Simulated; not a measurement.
Polymorphs and borrowed structures of TiHgS₃

TiHgS₃ was placed in 6 structures, borrowed from other compounds or built from prototypes, and relaxed with PBEsol and then r2SCAN+rVV10 in a PAW code, symmetry kept. Energies are static, from a final single point; gaps are the least over its mesh and special points. No spin polarisation and no zero-point or thermal terms; whether a cell exists isn't addressed.

| start | ends in | volume (Å³/atom) | energy, r2SCAN+rVV10 (meV/atom) | gap, r2SCAN+rVV10 (eV) | shaken (PBEsol) |
| --- | --- | --- | --- | --- | --- |
| NaNbO3 type (No. 148) | R-3 | 20.56 | 14 | 0.64 | not tested |
| KVCl3 type (No. 194) | P6_3/mmc | 20.52 | 1244 | metal | not tested |
| NaNbO3 type (No. 161) | R3c | 20.02 | 62 | 0.46 | not tested |
| CoNiO3 type (No. 2) | P-1 | 21.20 | 0 | 0.39 | not tested |
| NaFeF3 type (No. 63) | Cmcm | 18.54 | 53 | metal | not tested |
| KNbO3 type (No. 160) | R3m | 30.01 | 618 | metal | falls 414 meV |

Energies count from the lowest cell; the last column tells what a randomly displaced small cell does when relaxed without symmetry, which tests only the distortions that fit it.

Of the symmetric cells the lowest is the one started from CoNiO3 type (No. 2), which ends in P-1 (No. 2), 14 meV an atom below the next (NaNbO3 type (No. 148)). Other structures, not tried here, could lie lower.

The cells shaken are PBEsol's, whose volumes can differ from those tabled by ten per cent. The falls are PBEsol's, in meV an atom on the shaken cell's own mesh; a cell that falls isn't a minimum, and its place in the table may change once it distorts.

The cells in order of energy (the first three):
- CoNiO3 type (No. 2): P-1, 21.20 Å³ an atom. Ti has 6 S at 2.35–2.52 Å; Hg has 4 S at 2.50–2.61 Å; S has 2 Ti at 2.36–2.41 Å and 1 Hg at 2.50 Å; S has 2 Ti at 2.51–2.52 Å and 2 Hg at 2.58–2.61 Å; S has 2 Ti at 2.35–2.42 Å and 1 Hg at 2.50 Å.
- NaNbO3 type (No. 148): R-3, 20.56 Å³ an atom. Around Ti lie 6 S at 2.38–2.49 Å; around Hg lie 3 S at 2.48 Å; around S lie 2 Ti at 2.38–2.49 Å and 1 Hg at 2.48 Å.
- NaFeF3 type (No. 63): Cmcm, 18.54 Å³ an atom. Around Ti lie 8 S at 2.51–2.66 Å; around Hg lie 2 S at 2.41 Å; around S lie 2 Hg at 2.41 Å and 2 Ti at 2.57 Å; around S lie 3 Ti at 2.51–2.66 Å.

The lowest symmetric cell:
```
CELL_PARAMETERS angstrom
6.33897 -0.00784 0.71579
-3.10034 5.50553 -0.89774
-2.45765 -2.37417 6.03689
ATOMIC_POSITIONS crystal
Ti 0.68085 0.82302 0.50209
Ti 0.31915 0.17698 0.49791
Hg 0.81509 0.31950 0.15464
Hg 0.18491 0.68050 0.84536
S 0.87372 0.75557 0.26619
S 0.50903 0.00779 0.72848
S 0.74623 0.62005 0.72904
S 0.25377 0.37995 0.27096
S 0.49097 0.99221 0.27152
S 0.12628 0.24443 0.73381
```

Spin-orbit coupling is left out; in compounds of Pb, Bi, Tl or Hg it can lower a gap by up to about 1 eV, split its edges or invert the bands.

Wall times with 5 to 10 atoms in the input: r2SCAN+rVV10 single point (6 runs), 21 to 77 s each; PBEsol relaxation (7 runs), 45 s to 6.3 min each; r2SCAN+rVV10 relaxation (6 runs), 56 s to 4.3 min each. They ran on 2 to 4 threads of Arm Neoverse V1 or Arm Neoverse V2. Launch command of the longest: `dft run input.yaml --threads 2 --pin off --max-ram 2211MiB --backend cpu --events-out ev --progress --plain --runs-dir out`. Each time covers all that its run computed. The hosts were shared, so the times are rough. The program was a development build.
